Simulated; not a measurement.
Theory: DFT PBE, scalar-relativistic, plane waves, PAW. All cells share a 420 eV cutoff and Γ-centred k meshes spaced about 0.3 Å⁻¹ or finer (0.25 for metals, 2π included). No spin polarisation.

These are static total energies at zero pressure.

Compare these two cells of Zn2BF, each relaxed at this level.

1.

```xyz
8
Lattice="2.0804 -4.4827 0.0000 2.0804 4.4827 0.0000 0.0000 0.0000 6.8203" Properties=species:S:1:pos:R:3 pbc="T T T"
Zn    2.0804    2.0869    0.5221
Zn    2.0804   -2.0869    3.9322
Zn    2.0804   -2.0869    6.2982
Zn    2.0804    2.0869    2.8881
B     2.0804   -2.8424    1.7051
B     2.0804    2.8424    5.1152
F     2.0804   -4.2706    1.7051
F     2.0804    4.2706    5.1152
```

2.

```xyz
4
Lattice="4.0610 0.0000 0.0000 0.0000 4.0610 0.0000 0.0000 0.0000 4.7340" Properties=species:S:1:pos:R:3 pbc="T T T"
Zn    0.0000    2.0305    4.3349
Zn    2.0305    0.0000    4.3349
B     2.0305    2.0305    0.1668
F     2.0305    2.0305    1.6169
```

Problem. Which form is favoured at zero pressure, and by what margin per atom?

Solution. Cell 2 is lower, by 66 meV/atom. Cell 1 has space group Cmcm (No. 63), 15.9 Å³/atom and no gap on its mesh; cell 2 has space group P4mm (No. 99), 19.5 Å³/atom and no gap. Counting B or Zn atoms around F (for each partner element, those within 1.25 times its shortest distance or 1.15 times the sum of covalent radii, where it is the nearest in units of that sum or under 1.3), cell 1 and cell 2 both have F 1. Both come from trial cells of a structure search, whose lowest cell (R-3m, 12.7 Å³/atom) lies 176 meV/atom below the lower of the two.

No dispersion correction is applied, so the spacing and binding between layers, chains or molecules are poorly described (Cmcm, P4mm), and this can change margins and order among such cells. Trial moments fell under 0.15 μB along the way in Cmcm and P4mm; another start might hold them. Cells relaxed within their symmetry can be saddle points. Some types were kept out of the candidates beforehand, so the set may lack a known form.

Wall times with 4 to 8 atoms in the input, where recorded: PBE single point (3 runs), 6.2 to 14 s each; PBE cell relaxation (3 runs), 77 s to 1.9 min each. They ran on one thread of Intel Xeon 6975P-C (Granite Rapids). Launch command: `dft run input.yaml --threads 1 --pin off --max-ram 2560MiB --backend cpu --events-out ev --progress --plain --runs-dir out`. This isn't a like-for-like benchmark. The hosts were shared, so the times are rough. The program was a development build.
